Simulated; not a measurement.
AlN, AlP, AlAs: one prototype (h-MgO type), with N, P, As on the same site. Each was relaxed with r2SCAN in a PAW code, and the gaps are read on those cells (d direct, i indirect). Simulated, non-magnetic, generated structures, which need not be known phases.

```
compound  a (Å)  c (Å)        gap, PBE (eV)     gap, r2SCAN (eV)
     AlN  3.292  4.137           3.46 d (Γ)           4.03 d (Γ)
     AlP  4.049  5.530  none (overlap 0.53)  none (overlap 0.44)
```

Task: Fill in the row for AlAs.

Result:
```
compound  a (Å)  c (Å)        gap, PBE (eV)     gap, r2SCAN (eV)
    AlAs  4.205  5.744  none (overlap 0.91)  none (overlap 0.77)
```
Al is surrounded by 5 As at 2.43–2.87 Å; As is surrounded by 5 Al at 2.43–2.87 Å.

The runs are scalar-relativistic, without spin-orbit coupling.

Where bands overlap the cell is a metal at that level, and these k meshes limit energies, forces and stress.

Time and hardware: 13 timed runs behind this (inputs of 4 atoms) took 3.5 to 83 s of wall time each (median 25 s), on 2 threads of Arm Neoverse N1 (where recorded). Some hosts were shared with other jobs. The program was a development build.
